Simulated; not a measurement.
## Mn$_{4}$Pt$_{3}$RhN, single point

The cell (9 atoms) is Mn$_{4}$Pt$_{3}$RhN as an unrelaxed stack of two materials.

These are results of DFT, PBE+U, PAW, plane waves, scalar-relativistic in a development build ahead of 0.2.0, not measurements.

Input:

```yaml
crystal:
  lattice:
    - [3.847353, -0.018837, -0.015084]
    - [-0.018837, 3.847452, 0.005722]
    - [-0.033495, 0.012705, 8.582522]
  atoms:
    - { symbol: Mn, position: [0.007744, 0.979405, 0.122899], spin: 4.5 }
    - { symbol: Pt, position: [0.499428, 0.528269, 0.121922] }
    - { symbol: Pt, position: [0.405542, 0.977154, 0.314695] }
    - { symbol: Pt, position: [0.946483, 0.461207, 0.329099] }
    - { symbol: Rh, position: [0.353643, 0.945098, 0.606636], spin: 1.0 }
    - { symbol: Mn, position: [0.432438, 0.452618, 0.837369], spin: 4.5 }
    - { symbol: Mn, position: [0.95187, 0.88598, 0.828459], spin: 4.5 }
    - { symbol: Mn, position: [0.011103, 0.464747, 0.572959], spin: 4.5 }
    - { symbol: "N", position: [0.950107, 0.424914, 0.84179] }
magnetization:
  spin_polarized: true
hamiltonian:
  xc: pbe
  pseudopotentials: { kind: paw }
  hubbard: { sites: [{ species: Mn, l: d, u_eff: 3.9 }] }
basis:
  ecutwfc: 420
kpoints:
  mp_grid: { grid: [5, 5, 2] }
scf:
  occupations: { method: fermi_dirac, width: 0.02 }
  lower_state_search: "off"
  algorithm: density_mixing
  max_iter: 80
  mixing: { algorithm: anderson, ndim: 1, beta: 0.05, preconditioner: none }
  convergence: { dm_fallback: { after: 20 } }
output:
  forces: true
  stress: true
```

Command:
```sh
dft run input.yaml --threads 2 --pin off --max-ram 5120MiB --backend cpu --events-out ev --progress --plain --runs-dir out
```

Program output, abridged:

```
Mn: projections on atomic orbitals take those of the free atom [Ne] 3s2 3p6 3d5 4s2, of charge +0.00 (hamiltonian.pseudopotentials.projection_atoms); the dataset's partial waves leave at most 9.0e-7 of an orbital's norm unspanned inside its sphere
Pt: projections on atomic orbitals take those of the free atom [Kr 4d10 4f14] 5s2 5p6 5d9 6s1, of charge +0.00 (hamiltonian.pseudopotentials.projection_atoms); the dataset's partial waves leave at most 9.1e-5 of an orbital's norm unspanned inside its sphere
Rh: projections on atomic orbitals take those of the free atom [Ar 3d10] 4s2 4p6 4d8 5s1, of charge +0.00 (hamiltonian.pseudopotentials.projection_atoms); the dataset's partial waves leave at most 8.9e-6 of an orbital's norm unspanned inside its sphere
N: projections on atomic orbitals take those of the free atom [He] 2s2 2p3, of charge +0.00 (hamiltonian.pseudopotentials.projection_atoms); the dataset's partial waves leave at most 9.3e-9 of an orbital's norm unspanned inside its sphere
Pseudopotentials: kind: paw
Pseudopotential: Mn, paw, valence charge 15, recommended cutoff 420 eV (normal), Mn.paw
Pseudopotential: Pt, paw, valence charge 18, recommended cutoff 420 eV (normal), Pt.paw
Pseudopotential: Rh, paw, valence charge 17, recommended cutoff 420 eV (normal), Rh.paw
Pseudopotential: N, paw, valence charge 5, recommended cutoff 420 eV (normal), N.paw
Functional definition: PBE
Crystal: 9 atoms, lattice volume = 127.038 Å³
Basis set: ecut = 420 eV, 2471 PW (Γ), exchange–correlation on 54×54×120 points (8 copies of the dense FFT grid, shifted against one another)
Bands: 93, of which v1, the nominal top of the filled ones, is band 68 counted from 1 (67 counted from 0)
Symmetry: 1 space group operations
Space group: P1 (ITA 1), of the structure as read, at distance tolerance 5.0e-5 Å
Magnetic group: BNS 1.1 (UNI 1), of the structure as read, at distance tolerance 5.0e-5 Å
k-points: 26 of 50 (time reversal used)
Non-local potential: Mn, projectors of the file, l = 0: 3, l = 1: 2, l = 2: 3, l = 3: 1
Non-local potential: Pt, projectors of the file, l = 0: 3, l = 1: 2, l = 2: 2, l = 3: 1
Non-local potential: Rh, projectors of the file, l = 0: 3, l = 1: 2, l = 2: 2, l = 3: 1
Non-local potential: N, projectors of the file, l = 0: 2, l = 1: 2, l = 2: 1
Initial density: superposition of atomic densities (chi_scale 0.1, normalization cell, long waves kept (reshape's long-wave potential 0.45 eV rms))
Starting moments: Σ|m| = 19 μB on 5 of 9 sites
Initial wavefunctions: pseudopotential atomic-orbital guess
Functional: x = pbe(κ = 0.804, μ = 0.2195149727645171), c = pbe(β = 0.06672455060314922)
SCF iter   1: F=—  HF=-59958.541686 eV  |F-HF|=—  |Δ(HF+E_count)|=         —  Δρ=2.44e-1 (↑1.28e-1 ↓2.44e-1)  dr2=5.00e2  dr2_m=9.34e0  M=11.803 μB ∫|m|=12.624 μB  β_m=0.05  ethr=3.10e-3  ⟨swp⟩=6.1  Hψ=16582  notcnv=0  defer=34
SCF iter   2: F=—  HF=-59940.074533 eV  |F-HF|=—  |Δ(HF+E_count)|=    1.85e1  Δρ=5.86e-2 (↑5.86e-2 ↓5.64e-2)  dr2=2.58e1  dr2_m=1.07e0  M=17.004 μB ∫|m|=17.561 μB  β_m=0.05  ethr=3.10e-3  ⟨swp⟩=3.0  Hψ=8804  notcnv=0  defer=577
SCF iter   3: F=—  HF=-59938.634664 eV  |F-HF|=—  |Δ(HF+E_count)|=    1.44e0  Δρ=4.13e-2 (↑3.84e-2 ↓4.13e-2)  dr2=7.08e0  dr2_m=6.86e-1  M=17.330 μB ∫|m|=17.839 μB  β_m=0.05  ethr=3.10e-3  ⟨swp⟩=2.5  Hψ=6401  notcnv=0  defer=508
SCF iter   4: F=—  HF=-59938.303986 eV  |F-HF|=—  |Δ(HF+E_count)|=   3.31e-1  Δρ=3.60e-2 (↑3.32e-2 ↓3.60e-2)  dr2=3.94e0  dr2_m=6.13e-1  M=17.302 μB ∫|m|=17.819 μB  β_m=0.05  ethr=3.10e-3  ⟨swp⟩=2.0  Hψ=5282  notcnv=0  defer=504
SCF iter   5: F=—  HF=-59938.192604 eV  |F-HF|=—  |Δ(HF+E_count)|=   1.11e-1  Δρ=3.24e-2 (↑2.99e-2 ↓3.24e-2)  dr2=2.52e0  dr2_m=5.62e-1  M=17.292 μB ∫|m|=17.821 μB  β_m=0.05  ethr=2.90e-3  ⟨swp⟩=1.5  Hψ=5281  notcnv=0  defer=493
SCF iter   6: F=—  HF=-59938.172865 eV  |F-HF|=—  |Δ(HF+E_count)|=   1.97e-2  Δρ=2.98e-2 (↑2.75e-2 ↓2.98e-2)  dr2=1.74e0  dr2_m=5.20e-1  M=17.286 μB ∫|m|=17.828 μB  β_m=0.05  ethr=1.85e-3  ⟨swp⟩=1.4  Hψ=4865  notcnv=0  defer=490
SCF iter   7: F=—  HF=-59938.197356 eV  |F-HF|=—  |Δ(HF+E_count)|=   2.45e-2  Δρ=2.77e-2 (↑2.56e-2 ↓2.77e-2)  dr2=1.27e0  dr2_m=4.80e-1  M=17.281 μB ∫|m|=17.835 μB  β_m=0.05  ethr=1.28e-3  ⟨swp⟩=1.2  Hψ=4539  notcnv=0  defer=491
SCF iter   8: F=—  HF=-59938.243762 eV  |F-HF|=—  |Δ(HF+E_count)|=   4.64e-2  Δρ=2.60e-2 (↑2.40e-2 ↓2.60e-2)  dr2=9.64e-1  dr2_m=4.43e-1  M=17.276 μB ∫|m|=17.841 μB  β_m=0.05  ethr=9.34e-4  ⟨swp⟩=1.0  Hψ=4538  notcnv=0  defer=493
SCF iter   9: F=—  HF=-59938.300611 eV  |F-HF|=—  |Δ(HF+E_count)|=   5.68e-2  Δρ=2.45e-2 (↑2.26e-2 ↓2.45e-2)  dr2=7.53e-1  dr2_m=4.09e-1  M=17.271 μB ∫|m|=17.846 μB  β_m=0.05  ethr=7.09e-4  ⟨swp⟩=1.0  Hψ=4372  notcnv=0  defer=496
SCF iter  10: F=—  HF=-59938.361762 eV  |F-HF|=—  |Δ(HF+E_count)|=   6.12e-2  Δρ=2.32e-2 (↑2.13e-2 ↓2.32e-2)  dr2=6.02e-1  dr2_m=3.77e-1  M=17.265 μB ∫|m|=17.850 μB  β_m=0.05  ethr=5.54e-4  ⟨swp⟩=1.0  Hψ=4418  notcnv=0  defer=496
[... 15 iterations left out ...]
SCF iter  26: F=—  HF=-59939.172448 eV  |F-HF|=—  |Δ(HF+E_count)|=   1.19e-2  Δρ=5.49e-3 (↑5.05e-3 ↓5.49e-3)  dr2=5.05e-2  dr2_m=4.28e-3  M=17.169 μB ∫|m|=17.997 μB  β_m=0.20  ethr=4.21e-5  ⟨swp⟩=1.5  Hψ=4797  notcnv=0  defer=499
SCF iter  27: F=—  HF=-59939.182706 eV  |F-HF|=—  |Δ(HF+E_count)|=   1.03e-2  Δρ=5.11e-3 (↑4.74e-3 ↓5.11e-3)  dr2=4.46e-2  dr2_m=3.11e-3  M=17.165 μB ∫|m|=17.998 μB  β_m=0.20  ethr=3.71e-5  ⟨swp⟩=1.5  Hψ=4618  notcnv=0  defer=499
SCF iter  28: F=—  HF=-59939.191628 eV  |F-HF|=—  |Δ(HF+E_count)|=   8.92e-3  Δρ=4.77e-3 (↑4.47e-3 ↓4.77e-3)  dr2=3.94e-2  dr2_m=2.29e-3  M=17.161 μB ∫|m|=17.999 μB  β_m=0.20  ethr=3.28e-5  ⟨swp⟩=1.0  Hψ=4331  notcnv=0  defer=499
SCF iter  29: F=—  HF=-59939.199469 eV  |F-HF|=—  |Δ(HF+E_count)|=   7.84e-3  Δρ=4.47e-3 (↑4.22e-3 ↓4.47e-3)  dr2=3.49e-2  dr2_m=1.72e-3  M=17.158 μB ∫|m|=17.999 μB  β_m=0.20  ethr=2.90e-5  ⟨swp⟩=1.0  Hψ=4329  notcnv=0  defer=499
SCF iter  30: F=—  HF=-59939.206416 eV  |F-HF|=—  |Δ(HF+E_count)|=   6.95e-3  Δρ=4.20e-3 (↑3.99e-3 ↓4.20e-3)  dr2=3.10e-2  dr2_m=1.31e-3  M=17.154 μB ∫|m|=17.999 μB  β_m=0.20  ethr=2.57e-5  ⟨swp⟩=1.0  Hψ=4329  notcnv=0  defer=499
SCF iter  31: F=—  HF=-59939.212619 eV  |F-HF|=—  |Δ(HF+E_count)|=   6.20e-3  Δρ=3.95e-3 (↑3.78e-3 ↓3.95e-3)  dr2=2.75e-2  dr2_m=1.02e-3  M=17.151 μB ∫|m|=17.998 μB  β_m=0.20  ethr=2.28e-5  ⟨swp⟩=1.0  Hψ=4353  notcnv=0  defer=499
SCF iter  32: F=—  HF=-59939.218180 eV  |F-HF|=—  |Δ(HF+E_count)|=   5.56e-3  Δρ=3.72e-3 (↑3.58e-3 ↓3.72e-3)  dr2=2.44e-2  dr2_m=8.06e-4  M=17.147 μB ∫|m|=17.996 μB  β_m=0.20  ethr=2.02e-5  ⟨swp⟩=1.0  Hψ=4381  notcnv=0  defer=499
SCF iter  33: F=—  HF=-59939.223200 eV  |F-HF|=—  |Δ(HF+E_count)|=   5.02e-3  Δρ=3.51e-3 (↑3.40e-3 ↓3.51e-3)  dr2=2.18e-2  dr2_m=6.52e-4  M=17.144 μB ∫|m|=17.994 μB  β_m=0.20  ethr=1.80e-5  ⟨swp⟩=1.0  Hψ=4349  notcnv=0  defer=499
SCF iter  34: F=—  HF=-59939.227734 eV  |F-HF|=—  |Δ(HF+E_count)|=   4.53e-3  Δρ=3.32e-3 (↑3.23e-3 ↓3.32e-3)  dr2=1.94e-2  dr2_m=5.39e-4  M=17.141 μB ∫|m|=17.992 μB  β_m=0.20  ethr=1.60e-5  ⟨swp⟩=1.0  Hψ=4329  notcnv=0  defer=499
SCF iter  35: F=—  HF=-59939.231854 eV  |F-HF|=—  |Δ(HF+E_count)|=   4.12e-3  Δρ=3.13e-3 (↑3.07e-3 ↓3.13e-3)  dr2=1.73e-2  dr2_m=4.54e-4  M=17.138 μB ∫|m|=17.990 μB  β_m=0.20  ethr=1.43e-5  ⟨swp⟩=1.0  Hψ=4329  notcnv=0  defer=499
WARN: density mixing stalled (dr2 = 1.73e-2 eV after 35 iterations); switching to direct minimisation
SCF iter  36: F=—  HF=-59939.235597 eV  |F-HF|=—  |Δ(HF+E_count)|=   3.74e-3  Δρ=2.97e-3 (↑2.91e-3 ↓2.97e-3)  dr2=1.54e-2  dr2_m=3.90e-4  M=17.135 μB ∫|m|=17.988 μB  ethr=7.35e-7  ⟨swp⟩=8.2  Hψ=24350  notcnv=0
Mixer restart at iter 36: flushing history
SCF iter  37: F=—  HF=-59939.278190 eV  |F-HF|=—  |Δ(HF+E_count)|=   4.26e-2  Δρ=6.59e-4 (↑6.23e-4 ↓6.59e-4)  dr2=1.18e-3  dr2_m=2.32e-4  M=17.017 μB ∫|m|=17.861 μB  ethr=7.35e-7  ⟨swp⟩=5.5  Hψ=33228  notcnv=0
SCF iter  38: F=—  HF=-59939.278040 eV  |F-HF|=—  |Δ(HF+E_count)|=   1.50e-4  Δρ=1.17e-4 (↑1.17e-4 ↓6.16e-5)  dr2=4.06e-5  dr2_m=3.27e-6  M=16.998 μB ∫|m|=17.848 μB  ethr=7.35e-7  ⟨swp⟩=4.0  Hψ=26237  notcnv=0
SCF iter  39: F=—  HF=-59939.278036 eV  |F-HF|=—  |Δ(HF+E_count)|=   4.05e-6  Δρ=1.44e-5 (↑1.36e-5 ↓1.44e-5)  dr2=1.85e-6  dr2_m=3.64e-8  M=16.995 μB ∫|m|=17.847 μB  ethr=2.98e-8  ⟨swp⟩=3.0  Hψ=12007  notcnv=0
SCF iter  40: F=—  HF=-59939.278036 eV  |F-HF|=—  |Δ(HF+E_count)|=   1.51e-7  Δρ=6.56e-6 (↑6.56e-6 ↓6.42e-6)  dr2=2.75e-7  dr2_m=8.24e-9  M=16.996 μB ∫|m|=17.847 μB  ethr=1.36e-9  ⟨swp⟩=1.9  Hψ=11420  notcnv=0
SCF iter  41: F=—  HF=-59939.278036 eV  |F-HF|=—  |Δ(HF+E_count)|=   2.90e-8  Δρ=1.71e-6 (↑1.71e-6 ↓1.38e-6)  dr2=3.63e-8  dr2_m=4.81e-10  M=16.995 μB ∫|m|=17.847 μB  ethr=7.35e-11  ⟨swp⟩=2.1  Hψ=13428  notcnv=0
SCF iter  42: F=-59939.278036 eV  HF=-59939.278036 eV  |F-HF|=5.02e-9  |Δ(HF+E_count)|=   2.56e-9  Δρ=5.79e-7 (↑5.79e-7 ↓5.21e-7)  dr2=5.25e-9  dr2_m=9.28e-11  M=16.995 μB ∫|m|=17.847 μB  ethr=2.67e-11  ⟨swp⟩=1.0  Hψ=9914  notcnv=0
the last iteration of the SCF fills more bands at one k-point than at another: 76 at σ=↑ k=0 and 78 at σ=↑ k=4; 58 at σ=↓ k=0 and 60 at σ=↓ k=4 (a band counts as filled where it holds over half of its capacity, the bands of one level by their mean; [...]
SCF 1 converged in 42 iterations: F = -59939.278036 eV  dr2 = 5.25e-9
  greatest PAW one-centre occupation: 1.004 electrons in one spin orbital (limit 2), on the Mn atom at site 7 (counted from 0), in its partial waves of l = 1
this state was not tested for a lower state beside it, because a direct minimisation reached the state, and no test of it is asked (direct_minimisation; see scf.lower_state_search)
SCF converged after 42 iterations
Magnetization: 16.9954 μB (76.4977 up, 59.5023 down)
Absolute magnetization: 17.8589 μB (∫|ρ↑−ρ↓|, with the PAW one-centre terms)
Spin contamination: 0.8733 ħ² per cell (⟨S²⟩ above its minimum at these occupations)
Per-site moments (μB) at R_I (Å): [(3.9134, 0.9235), (0.0713, 1.0010), (0.0853, 0.9235), (0.0478, 0.8686), (0.3613, 0.9393), (3.2817, 0.7666), (3.1802, 0.7331), (3.6125, 0.8686), (-0.1666, 0.7331)]
Free energy (F): -59939.278036 eV
Harris-Foulkes:  -59939.278036 eV  (|F-HF|=5.02e-9)
Internal energy: -59939.271584 eV  (E = F + TS)
E sigma→0 (E₀):  -59939.274810 eV
Entropy (-TS):   -0.006452 eV (-0.717 meV/atom)
Fermi energy:    18.187947 eV
--- Per-component energies (eV) ---
  E_band       = -1594.984094
  E_kinetic    = 3853.366574
  E_local      = -15543.899332  (includes V_loc(G=0)·N_el)
  E_nonlocal   = 2005.742223
  E_hartree    = 6175.331746
  E_xc         = -1525.497586
  E_vxc        = -1849.960721  (∫ρ·V_xc dr)
  E_hubbard    = 5.654402  (on-site DFT+U / exact-exchange correction)
  E_vhub       = -31.285721  (the Hubbard potential's part of the band-sum identity)
  E_paw        = -37297.326980  (= ΣΔE_a)
  E_vpaw       = -2379.612319  (= ΣTr[D̂ρ^β])
  E_aug_tail   = 0.001538  (compensation charges beyond the density's cutoff)
  E_ewald      = -17612.644168
  E_smearing   = -0.006452  (= −TS)
  E_closure    = -0.000000  (closes the sum)
  Σ components = -59939.278036   (vs F -59939.278036, Δ=0.00e0)
--- Forces (eV/Å), atoms counted from 1 ---
  atom   1  Mn    -2.74332672     0.87649287    -2.72419526
  atom   2  Pt    -0.72651502    -1.88006103    -3.51490820
  atom   3  Pt     3.76593375     1.56123213     4.69040183
  atom   4  Pt    -0.72326353     0.38475311    -3.39778965
  atom   5  Rh     3.50832161     0.86433169     0.71136360
  atom   6  Mn     1.86757397    -1.78797204    -0.35322753
  atom   7  Mn    -1.41536490     4.59374046    -0.60090340
  atom   8  Mn    -2.11682392    -1.40140245     5.82954155
  atom   9  N     -1.41656046    -3.21112316    -0.64028269
  max |Σ_I F_I| component: 2.52e-5 eV/Å
--- Stress (GPa, compression-positive) ---
       30.651198      -0.345263       8.886315
       -0.345263      33.149012       7.539752
        8.886314       7.539752      51.808467
  P = ⅓ Tr σ = 38.5362 GPa (385.362 kbar)
--- Band table (eV; the first three rows and the last of 52) ---
k-point 0 ↑: bands = ["-80.3769", "-80.3187", "-80.0911", "-63.6390", "-63.5465", "-63.4462", "-63.1892", "-59.6041", "-35.0534", "-34.9172", "-34.8153", "-34.6693", "-34.4833", "-34.4241", "-34.3653", "-34.2991", "-34.2581", "-32.4888", "-32.4033", "-32.3855", "-32.3676", "-32.3244", "-32.2762", "-32.1985", "-32.1583", "-32.1300", "-31.9803", "-31.9337", "-31.8837", "-27.6726", "-27.5504", "-27.4758", "1.9386", "9.0090", "10.7777", "11.0157", "11.1360", "11.2738", "11.3041", "11.3778", "11.5415", "11.6598", "11.7953", "12.2169", "12.3498", "12.4942", "12.5161", "12.6636", [...]
k-point 1 ↑: bands = ["-80.3769", "-80.3187", "-80.0911", "-63.6390", "-63.5466", "-63.4462", "-63.1893", "-59.6041", "-35.0532", "-34.9173", "-34.8153", "-34.6693", "-34.4833", "-34.4242", "-34.3655", "-34.2991", "-34.2581", "-32.4900", "-32.4034", "-32.3858", "-32.3669", "-32.3247", "-32.2743", "-32.1985", "-32.1582", "-32.1297", "-31.9803", "-31.9337", "-31.8847", "-27.6727", "-27.5505", "-27.4758", "1.9404", "8.9831", "10.7689", "10.9703", "11.1665", "11.2953", "11.3431", "11.4002", "11.4993", "11.6681", "11.8081", "12.0213", "12.1232", "12.4675", "12.5875", "12.7453", [...]
k-point 2 ↑: bands = ["-80.3747", "-80.3211", "-80.0909", "-63.6391", "-63.5453", "-63.4468", "-63.1890", "-59.6051", "-35.0488", "-34.9194", "-34.7981", "-34.6596", "-34.5200", "-34.4358", "-34.3574", "-34.2929", "-34.2574", "-32.4880", "-32.4011", "-32.3849", "-32.3602", "-32.3245", "-32.2744", "-32.2098", "-32.1639", "-32.1333", "-31.9821", "-31.9311", "-31.8840", "-27.6736", "-27.5530", "-27.4733", "2.1569", "9.4869", "11.0261", "11.0742", "11.1957", "11.3262", "11.4807", "11.5079", "11.5721", "11.6938", "11.9361", "12.2267", "12.3501", "12.3997", "12.5061", "12.6159", [...]
k-point 25 ↓: bands = ["-80.3092", "-80.2793", "-80.0290", "-59.3010", "-59.2614", "-59.1856", "-59.0693", "-58.8382", "-34.9660", "-34.8594", "-34.6763", "-34.6031", "-34.4924", "-34.3458", "-34.2828", "-34.2306", "-34.1742", "-28.3878", "-28.1806", "-28.1478", "-28.0880", "-27.9825", "-27.9699", "-27.9005", "-27.8950", "-27.8613", "-27.8607", "-27.8200", "-27.6345", "-27.2961", "-27.1154", "-27.0356", "2.9196", "11.1421", "11.7261", "12.0761", "12.3464", "12.4711", "12.6265", "12.8763", "13.1009", "13.2607", "13.6874", "13.8289", "14.2849", "14.6381", "14.8768", [...]
```

A static U favours moments and orbital order; the result depends on U and need not be the measured state. Only one magnetic start was run, with no search, so the state need not be the lowest.

The run took 5.2 min on 2 threads of Arm Neoverse V2, with other jobs on the host, peak memory 1.9 GiB.
